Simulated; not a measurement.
Pb, simple cubic: geometry optimisation

These are results of DFT, revPBE, plane waves (420 eV) with PAW, scalar-relativistic, not measurements. The PAW files were generated under PBE, with cores re-solved for the functional.

k-point mesh 10×10×10, Fermi-Dirac smearing 0.1 eV, no spin polarisation. Cell and atoms relax.

Starting structure:

```xyz
1
Lattice="3.1997 0.0000 0.0000 0.0000 3.1997 0.0000 0.0000 0.0000 3.1997" Properties=species:S:1:pos:R:3 pbc="T T T"
Pb    0.0000    0.0000    0.0000
```

Question: The pressure at the start is 3.0 GPa. By how much does the volume change?

Answer: From 32.76 to 35.44 Å³ per atom, 8.2 %. The final cell has a = 3.285 Å.

Question: How much energy does the relaxation gain?

Answer: 22.7 meV per atom.

The revPBE relaxation behind this took 1.6 s of wall time on 2 threads of Arm Neoverse V2. The host was shared with other jobs. The program was a development build.
